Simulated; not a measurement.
## Equation of state of molybdenum, omega (AlB2-type)

Method: DFT, PBE, plane waves (420 eV) with PAW, scalar-relativistic.

The cell is scaled uniformly from the relaxed one, with fractional coordinates and shape fixed. Energies are extrapolated to zero smearing, pressures are those at the given smearing. Magnetic state: spin not included.

```
V (Å³/atom)  E − E₀ (meV/atom)  P (GPa)
     14.191              212.9    39.61
     14.836               87.4    23.63
     15.481               20.0    10.63
     16.126               -0.1     0.07
     16.771               18.3    -8.51
     17.416               68.0   -15.47
     18.061              142.8   -21.09
```

(1) Fit a third-order Birch-Murnaghan equation.

## Answers

(1) V₀ = 16.12 Å³/atom, B₀ = 238 GPa, B₀′ = 4.2.

Time and hardware: 7 timed runs behind this (PBE equation of state; inputs of 3 atoms) needed 8 to 12 s of wall time each (median 10 s), on one thread (processor not recorded). The program was a development build.
